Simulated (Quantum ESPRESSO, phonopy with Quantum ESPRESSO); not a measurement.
# HfO2 (Fm-3m): a volume series of phonon spectra, part 7 of 8

Aim: how the vibrations of HfO2 shift with volume, and the expansion that follows.

Quantum ESPRESSO 7.5; DFT PBEsol, scalar-relativistic, plane waves, GBRV ultrasoft pseudopotentials.

So far. Step 13 (Ground state at this cell, V/V0 0.985): The run ends at a pressure of 4.26 GPa. Step 14 (Born charges and dielectric tensor): The Born charges sum to zero within 1.6e-4 e; the rest is removed before use. Acoustic frequencies in this log differ from zero by the error of the sum rule, which ph.x does not impose. This version of ph.x has a suspected fault in its gradient-corrected response, so the tensors carry some doubt.

## Step 15: Forces on a displaced cell

One atom (for the harmonic constants) or a pair of atoms (for the cubic ones) is moved by a few hundredths of an ångström; the forces on all atoms give a column of force constants. The threshold is tight because the forces are small.

System of this step: HfO2. Symmetry: Imm2, No. 44, orthorhombic system. Conventional cell: a = 7.076 Å, b = 10.007 Å, c = 7.076 Å, α = 90.00°, β = 90.00°, γ = 90.00°. Nearest to Hf lie 8 O at 2.15 to 2.18 Å. Nearest to Hf lie 8 O at 2.17 Å. Nearest to O lie 4 Hf at 2.15 to 2.17 Å. Farther neighbours and most contacts between anions are not listed.

disp-00001.in reads:

```
&control
   calculation = 'scf'
   prefix = 'x'
   outdir = './tmp'
   pseudo_dir = './pseudo'
   tprnfor = .true.
   disk_io = 'none'
/
&system
   ibrav = 0
   nat = 24
   ntyp = 2
   ecutwfc = 45.0
   ecutrho = 270.0
   occupations = 'fixed'
   nbnd = 98
/
&electrons
   conv_thr = 1.0d-11
   mixing_beta = 0.7
   electron_maxstep = 100
/
ATOMIC_SPECIES
 Hf    178.4900  Hf.upf
 O      15.9990  O.upf
CELL_PARAMETERS angstrom
     0.000000000    5.003687325    5.003687325
     5.003687325    0.000000000    5.003687325
     5.003687325    5.003687325    0.000000000
ATOMIC_POSITIONS crystal
 Hf     0.002826343   0.000000000   0.000000000
 Hf     0.500000000   0.000000000   0.000000000
 Hf     0.000000000   0.500000000   0.000000000
 Hf     0.500000000   0.500000000   0.000000000
 Hf     0.000000000   0.000000000   0.500000000
 Hf     0.500000000   0.000000000   0.500000000
 Hf     0.000000000   0.500000000   0.500000000
 Hf     0.500000000   0.500000000   0.500000000
 O      0.125000000   0.125000000   0.125000000
 O      0.625000000   0.125000000   0.125000000
 O      0.125000000   0.625000000   0.125000000
 O      0.625000000   0.625000000   0.125000000
 O      0.125000000   0.125000000   0.625000000
 O      0.625000000   0.125000000   0.625000000
 O      0.125000000   0.625000000   0.625000000
 O      0.625000000   0.625000000   0.625000000
 O      0.375000000   0.375000000   0.375000000
 O      0.875000000   0.375000000   0.375000000
 O      0.375000000   0.875000000   0.375000000
 O      0.875000000   0.875000000   0.375000000
 O      0.375000000   0.375000000   0.875000000
 O      0.875000000   0.375000000   0.875000000
 O      0.375000000   0.875000000   0.875000000
 O      0.875000000   0.875000000   0.875000000
K_POINTS automatic
 3 3 3 0 0 0
```

The run is started by

```bash
$ OMP_NUM_THREADS=1 mpirun -n 4 pw.x -nk 4 -in disp-00001.in > disp-00001.out
```

The program printed:

```text
[banner, memory and clock lines left out]
Program PWSCF v.7.5

     Message from routine setup:
     using ibrav=0 with symmetry is DISCOURAGED, use correct ibrav instead

     G-vector sticks info

     bravais-lattice index     =            0
     lattice parameter (alat)  =      13.3722  a.u.
     unit-cell volume          =    1690.8189 (a.u.)^3
     number of atoms/cell      =           24
     number of atomic types    =            2
     number of electrons       =       192.00
[...]
atom    1 type  1   force =    -0.00000000   -0.00908457   -0.00908457
     atom    2 type  1   force =     0.00000000    0.00514660    0.00514660
     atom    3 type  1   force =     0.00251190   -0.00253871    0.00263402
[...]
atom   23 type  2   force =     0.00013813    0.00072092    0.00072092
     atom   24 type  2   force =    -0.00033029    0.00050848    0.00050848

     Total force =     0.017609     Total SCF correction =     0.000003
     Message from routine punch:
     Nothing written, as per user request (disk_io='none')
[key lines of the parts left out:]
!    total energy              =   -1787.84751837 Ry
convergence has been achieved in  18 iterations
```

Wall time 2 min (4 MPI ranks of Arm Neoverse V2, shared host).

## Step 16: Phonons, V/V0 0.985

This step: DFT PBEsol, scalar-relativistic, plane waves, GBRV ultrasoft pseudopotentials (phonopy with Quantum ESPRESSO 4.10.0 / 7.5).

The job ended after 3 min (8 threads).

The lowest frequency on the path is -202 cm⁻¹, so the cell is unstable here and gives no valid free energy. The highest zone-centre mode (no LO–TO term) moved by +2.3 % for a volume change of -1.5 %.

The time given is that of the 2 pw.x runs on displaced cells behind this step.

## Step 17: Self-consistent run, V/V0 1.03

A tight ground state at this cell gives the energy of this member; its pressure is the stress at this cutoff, which can carry an offset from the finite basis.

This step: DFT PBEsol, scalar-relativistic, plane waves, GBRV ultrasoft pseudopotentials (Quantum ESPRESSO 7.5).

System of this step: HfO2. The structure is cubic, space group Fm-3m (No. 225). The conventional cell has a = 5.079 Å, b = 5.079 Å, c = 5.079 Å, α = 90.00°, β = 90.00°, γ = 90.00°. Hf has 8 O at 2.20 Å nearest. O has 4 Hf at 2.20 Å nearest. Farther neighbours and most contacts between anions are not listed.

scf.in reads:

```
&control
   calculation = 'scf'
   prefix = 'x'
   outdir = './tmp'
   pseudo_dir = './pseudo'
   tprnfor = .true.
   tstress = .true.
/
&system
   ibrav = 0
   nat = 3
   ntyp = 2
   ecutwfc = 45.0
   ecutrho = 270.0
   occupations = 'fixed'
   nbnd = 14
/
&electrons
   conv_thr = 1.0d-12
   mixing_beta = 0.7
   electron_maxstep = 100
/
ATOMIC_SPECIES
 Hf    178.4900  Hf.upf
 O      15.9990  O.upf
CELL_PARAMETERS angstrom
     0.000000000    2.539376906    2.539376906
     2.539376906    0.000000000    2.539376906
     2.539376906    2.539376906    0.000000000
ATOMIC_POSITIONS crystal
 Hf     0.000000000   0.000000000   0.000000000
 O      0.250000000   0.250000000   0.250000000
 O      0.750000000   0.750000000   0.750000000
K_POINTS automatic
 6 6 6 0 0 0
```

The run is started by

```bash
$ OMP_NUM_THREADS=1 mpirun -n 8 pw.x -nk 8 -in scf.in > scf.out
```

The program printed:

```text
[banner, memory and clock lines left out]
Program PWSCF v.7.5

     Message from routine setup:
     using ibrav=0 with symmetry is DISCOURAGED, use correct ibrav instead

     G-vector sticks info

     bravais-lattice index     =            0
     lattice parameter (alat)  =       6.7864  a.u.
     unit-cell volume          =     221.0081 (a.u.)^3
     number of atoms/cell      =            3
     number of atomic types    =            2
     number of electrons       =        24.00
[...]
atom    3 type  2   force =    -0.00000000    0.00000000    0.00000000

     Total force =     0.000000     Total SCF correction =     0.000000

     Computing stress (Cartesian axis) and pressure

     negative rho (up, down):  1.171E-01 0.000E+00
          total   stress  (Ry/bohr**3)                   (kbar)     P=      -74.97
[...]
-0.00000000  -0.00050965  -0.00000000           -0.00      -74.97       -0.00
  -0.00000000  -0.00000000  -0.00050965           -0.00       -0.00      -74.97

     XML data file, charge density, pseudopotentials, collected wavefunctions
[key lines of the parts left out:]
!    total energy              =    -223.47997137 Ry
convergence has been achieved in  14 iterations
```

Run time: 2.5 s. Hardware: 8 MPI ranks.

The run ends at a pressure of -7.50 GPa.

## Step 18: Born charges and dielectric tensor

In a polar crystal the Born charges and ε∞ give the long-range dipole term that a finite supercell misses. They are those of this k-mesh and were not tested on a denser one; where the gap is small they converge slowly, and the LO modes with them.

ph.in reads:

```
phonons
&inputph
   prefix = 'x'
   outdir = './tmp'
   fildyn = 'x.dyn'
   tr2_ph = 1.0d-18
   epsil = .true.
/
0.000000000 0.000000000 0.000000000
```

scf.in is that of step 17.

The run is started by

```bash
$ OMP_NUM_THREADS=1 mpirun -n 8 ph.x -nk 8 -in ph.in > ph.out
```

The program printed:

```text
[banner, memory and clock lines left out]
Program PHONON v.7.5

     ./tmp/x.save/

     IMPORTANT: XC functional enforced from input :
     Exchange-correlation= PBESOL
                           (   1   4  10   8   0   0   0)
     Any further DFT definition will be discarded
     Please, verify this is what you really want

     G-vector sticks info

     negative rho (up, down):  1.171E-01 0.000E+00
     Reading collected, re-writing distributed wavefunctions in ./tmp/

     Number and degeneracy of irreps per q-point
[...]
freq (    1) =      -0.457325 [THz] =     -15.254734 [cm-1]
     freq (    2) =      -0.457325 [THz] =     -15.254734 [cm-1]
     freq (    3) =      -0.457325 [THz] =     -15.254734 [cm-1]
[...]
freq (    8) =      16.841591 [THz] =     561.775014 [cm-1]
     freq (    9) =      16.841591 [THz] =     561.775014 [cm-1]
 **************************************************************************

     Mode symmetry, O_h (m-3m)  point group:

     freq (   1-   3) =        -15.3  [cm-1]   --> T_1u G_15  G_4- I
     freq (   4-   6) =        216.5  [cm-1]   --> T_1u G_15  G_4- I
     freq (   7-   9) =        561.8  [cm-1]   --> T_2g G_25' G_5+ R
```

Wall time 39 s (8 MPI ranks); 5.2 min of CPU time.

ε∞:

```
5.28 0.00 0.00
0.00 5.28 0.00
0.00 0.00 5.28
```

The Born charges sum to zero within 1.6e-4 e; the rest is removed before use. Acoustic frequencies in this log differ from zero by the error of the sum rule, which ph.x does not impose. This version of ph.x has a suspected fault in its gradient-corrected response, so the tensors carry some doubt.

## Step 19: Forces on a displaced cell

One atom (for the harmonic constants) or a pair of atoms (for the cubic ones) is moved by a few hundredths of an ångström; the forces on all atoms give a column of force constants. The threshold is tight because the forces are small.

System of this step: HfO2. It takes space group Imm2 (No. 44, orthorhombic). Conventional cell: a = 7.182 Å, b = 10.158 Å, c = 7.182 Å, α = 90.00°, β = 90.00°, γ = 90.00°. Hf has 8 O at 2.18 to 2.22 Å nearest. Nearest to Hf lie 8 O at 2.20 Å. Hf has 8 O at 2.20 Å nearest. Nearest to O lie 4 Hf at 2.18 to 2.20 Å. Farther neighbours and most contacts between anions are not listed.

disp-00001.in, as its differences from that of step 15:

```diff
@@ -26,7 +26,7 @@
 CELL_PARAMETERS angstrom
-     0.000000000    5.003687325    5.003687325
-     5.003687325    0.000000000    5.003687325
-     5.003687325    5.003687325    0.000000000
+     0.000000000    5.078753813    5.078753813
+     5.078753813    0.000000000    5.078753813
+     5.078753813    5.078753813    0.000000000
 ATOMIC_POSITIONS crystal
- Hf     0.002826343   0.000000000   0.000000000
+ Hf     0.002784568   0.000000000   0.000000000
  Hf     0.500000000   0.000000000   0.000000000
```

The run is started by

```bash
$ OMP_NUM_THREADS=1 mpirun -n 4 pw.x -nk 4 -in disp-00001.in > disp-00001.out
```

The program printed:

```text
[banner, memory and clock lines left out]
Program PWSCF v.7.5

     Message from routine setup:
     using ibrav=0 with symmetry is DISCOURAGED, use correct ibrav instead

     G-vector sticks info

     bravais-lattice index     =            0
     lattice parameter (alat)  =      13.5728  a.u.
     unit-cell volume          =    1768.0644 (a.u.)^3
     number of atoms/cell      =           24
     number of atomic types    =            2
     number of electrons       =       192.00
[...]
atom    1 type  1   force =    -0.00000000   -0.00745645   -0.00745645
     atom    2 type  1   force =     0.00000000    0.00484330    0.00484330
     atom    3 type  1   force =     0.00235845   -0.00242570    0.00248414
[...]
atom   23 type  2   force =     0.00054370    0.00034223    0.00034223
     atom   24 type  2   force =    -0.00070025    0.00015899    0.00015899

     Total force =     0.015511     Total SCF correction =     0.000003
     Message from routine punch:
     Nothing written, as per user request (disk_io='none')
[key lines of the parts left out:]
!    total energy              =   -1787.83957180 Ry
convergence has been achieved in  19 iterations
```

Run time: 2.2 min. Hardware: 4 MPI ranks; 8.9 min of CPU time.

## Step 20: Lattice dynamics at this volume, V/V0 1.03

This step: DFT PBEsol, scalar-relativistic, plane waves, GBRV ultrasoft pseudopotentials (phonopy with Quantum ESPRESSO 4.10.0 / 7.5).

It took 2.8 min on 8 threads; 20 min of CPU time.

The lowest frequency on the path is -232 cm⁻¹, so the cell is unstable here and gives no valid free energy. The highest zone-centre mode (no LO–TO term) moved by -4.5 % for a volume change of +3.0 %.

The time given is that of the 2 pw.x runs on displaced cells behind this step.

## Step 21: Self-consistent run, V/V0 0.97

A tight ground state at this cell gives the energy of this member; its pressure is the stress at this cutoff, which can carry an offset from the finite basis.

This step: DFT PBEsol, scalar-relativistic, plane waves, GBRV ultrasoft pseudopotentials (Quantum ESPRESSO 7.5).

System of this step: HfO2. Symmetry: Fm-3m, No. 225, cubic system. Conventional cell: a = 4.978 Å, b = 4.978 Å, c = 4.978 Å, α = 90.00°, β = 90.00°, γ = 90.00°. Hf has 8 O at 2.16 Å nearest. Nearest to O lie 4 Hf at 2.16 Å. Farther neighbours and most contacts between anions are not listed.

scf.in, as its differences from that of step 18:

```diff
@@ -26,5 +26,5 @@
 CELL_PARAMETERS angstrom
-     0.000000000    2.539376906    2.539376906
-     2.539376906    0.000000000    2.539376906
-     2.539376906    2.539376906    0.000000000
+     0.000000000    2.489078932    2.489078932
+     2.489078932    0.000000000    2.489078932
+     2.489078932    2.489078932    0.000000000
 ATOMIC_POSITIONS crystal
```

The run is started by

```bash
$ OMP_NUM_THREADS=1 mpirun -n 8 pw.x -nk 8 -in scf.in > scf.out
```

The program printed:

```text
[banner, memory and clock lines left out]
Program PWSCF v.7.5

     Message from routine setup:
     using ibrav=0 with symmetry is DISCOURAGED, use correct ibrav instead

     G-vector sticks info

     bravais-lattice index     =            0
     lattice parameter (alat)  =       6.6520  a.u.
     unit-cell volume          =     208.1338 (a.u.)^3
     number of atoms/cell      =            3
     number of atomic types    =            2
     number of electrons       =        24.00
[...]
atom    3 type  2   force =     0.00000000   -0.00000000   -0.00000000

     Total force =     0.000000     Total SCF correction =     0.000000

     Computing stress (Cartesian axis) and pressure

     negative rho (up, down):  1.167E-01 0.000E+00
          total   stress  (Ry/bohr**3)                   (kbar)     P=       88.38
[...]
0.00000000   0.00060081   0.00000000            0.00       88.38        0.00
   0.00000000   0.00000000   0.00060081            0.00        0.00       88.38

     XML data file, charge density, pseudopotentials, collected wavefunctions
[key lines of the parts left out:]
!    total energy              =    -223.47945641 Ry
convergence has been achieved in  16 iterations
```

Wall time 2.6 s (8 MPI ranks); 20 s of CPU time.

The run ends at a pressure of 8.84 GPa.

## Step 22: Zone-centre response

In a polar crystal the Born charges and ε∞ give the long-range dipole term that a finite supercell misses. They are those of this k-mesh and were not tested on a denser one; where the gap is small they converge slowly, and the LO modes with them.

ph.in is that of step 18.

scf.in is that of step 21.

The run is started by

```bash
$ OMP_NUM_THREADS=1 mpirun -n 8 ph.x -nk 8 -in ph.in > ph.out
```

The program printed:

```text
[banner, memory and clock lines left out]
Program PHONON v.7.5

     ./tmp/x.save/

     IMPORTANT: XC functional enforced from input :
     Exchange-correlation= PBESOL
                           (   1   4  10   8   0   0   0)
     Any further DFT definition will be discarded
     Please, verify this is what you really want

     G-vector sticks info

     negative rho (up, down):  1.167E-01 0.000E+00
     Reading collected, re-writing distributed wavefunctions in ./tmp/

     Number and degeneracy of irreps per q-point
[...]
freq (    1) =      -0.438781 [THz] =     -14.636174 [cm-1]
     freq (    2) =      -0.438781 [THz] =     -14.636174 [cm-1]
     freq (    3) =      -0.438781 [THz] =     -14.636174 [cm-1]
[...]
freq (    8) =      18.461254 [THz] =     615.801132 [cm-1]
     freq (    9) =      18.461254 [THz] =     615.801132 [cm-1]
 **************************************************************************

     Mode symmetry, O_h (m-3m)  point group:

     freq (   1-   3) =        -14.6  [cm-1]   --> T_1u G_15  G_4- I
     freq (   4-   6) =        279.6  [cm-1]   --> T_1u G_15  G_4- I
     freq (   7-   9) =        615.8  [cm-1]   --> T_2g G_25' G_5+ R
```

Elapsed: 37 s, on 8 MPI ranks; 4.9 min of CPU time.

ε∞:

```
5.25 0.00 0.00
0.00 5.25 0.00
0.00 0.00 5.25
```

The Born charges sum to zero within 2.0e-4 e; the rest is removed before use. Acoustic frequencies in this log differ from zero by the error of the sum rule, which ph.x does not impose. This version of ph.x has a suspected fault in its gradient-corrected response, so the tensors carry some doubt.

## Step 23: Forces on a displaced cell

One atom (for the harmonic constants) or a pair of atoms (for the cubic ones) is moved by a few hundredths of an ångström; the forces on all atoms give a column of force constants. The threshold is tight because the forces are small.

System of this step: HfO2. Symmetry: Imm2, No. 44, orthorhombic system. The conventional cell has a = 7.040 Å, b = 9.956 Å, c = 7.040 Å, α = 90.00°, β = 90.00°, γ = 90.00°. Nearest to Hf lie 8 O at 2.14 to 2.17 Å. Hf has 8 O at 2.16 Å nearest. Nearest to Hf lie 8 O at 2.16 Å. Nearest to O lie 4 Hf at 2.14 to 2.16 Å. Farther neighbours and most contacts between anions are not listed.

disp-00001.in, as its differences from that of step 19:

```diff
@@ -26,7 +26,7 @@
 CELL_PARAMETERS angstrom
-     0.000000000    5.078753813    5.078753813
-     5.078753813    0.000000000    5.078753813
-     5.078753813    5.078753813    0.000000000
+     0.000000000    4.978157864    4.978157864
+     4.978157864    0.000000000    4.978157864
+     4.978157864    4.978157864    0.000000000
 ATOMIC_POSITIONS crystal
- Hf     0.002784568   0.000000000   0.000000000
+ Hf     0.002840837   0.000000000   0.000000000
  Hf     0.500000000   0.000000000   0.000000000
```

The run is started by

```bash
$ OMP_NUM_THREADS=1 mpirun -n 4 pw.x -nk 4 -in disp-00001.in > disp-00001.out
```

The program printed:

```text
[banner, memory and clock lines left out]
Program PWSCF v.7.5

     Message from routine setup:
     using ibrav=0 with symmetry is DISCOURAGED, use correct ibrav instead

     G-vector sticks info

     bravais-lattice index     =            0
     lattice parameter (alat)  =      13.3040  a.u.
     unit-cell volume          =    1665.0704 (a.u.)^3
     number of atoms/cell      =           24
     number of atomic types    =            2
     number of electrons       =       192.00
[...]
atom    1 type  1   force =    -0.00000000   -0.00967266   -0.00967266
     atom    2 type  1   force =    -0.00000000    0.00525390    0.00525390
     atom    3 type  1   force =     0.00256711   -0.00258126    0.00268615
[...]
atom   23 type  2   force =    -0.00001608    0.00086296    0.00086296
     atom   24 type  2   force =    -0.00018970    0.00063957    0.00063957

     Total force =     0.018406     Total SCF correction =     0.000002
     Message from routine punch:
     Nothing written, as per user request (disk_io='none')
[key lines of the parts left out:]
!    total energy              =   -1787.83539297 Ry
convergence has been achieved in  18 iterations
```

Run time: 2 min. Hardware: 4 MPI ranks.

## Step 24: Phonons, V/V0 0.97

This step: DFT PBEsol, scalar-relativistic, plane waves, GBRV ultrasoft pseudopotentials (phonopy with Quantum ESPRESSO 4.10.0 / 7.5).

Wall time 2.6 min (8 threads).

The lowest frequency on the path is -189 cm⁻¹, so the cell is unstable here and gives no valid free energy. The highest zone-centre mode (no LO–TO term) moved by +4.7 % for a volume change of -3.0 %.

The time given is that of the 2 pw.x runs on displaced cells behind this step.

(Continued in part 8 of 8.)

[Logs are printed without paths, hosts, clocks, repeated set-up lines and the standing remarks that a program may print on its own settings, such as how far it seeks lower states.]

[Hosts, paths, dates, database ids (printed as entryN), source tags and the programs' standing remarks are cut or masked in the printed files.]

[A step with changed settings may run another functional than the one named; its input shows which.]

[Of the runs on displaced cells, only some may be shown.]
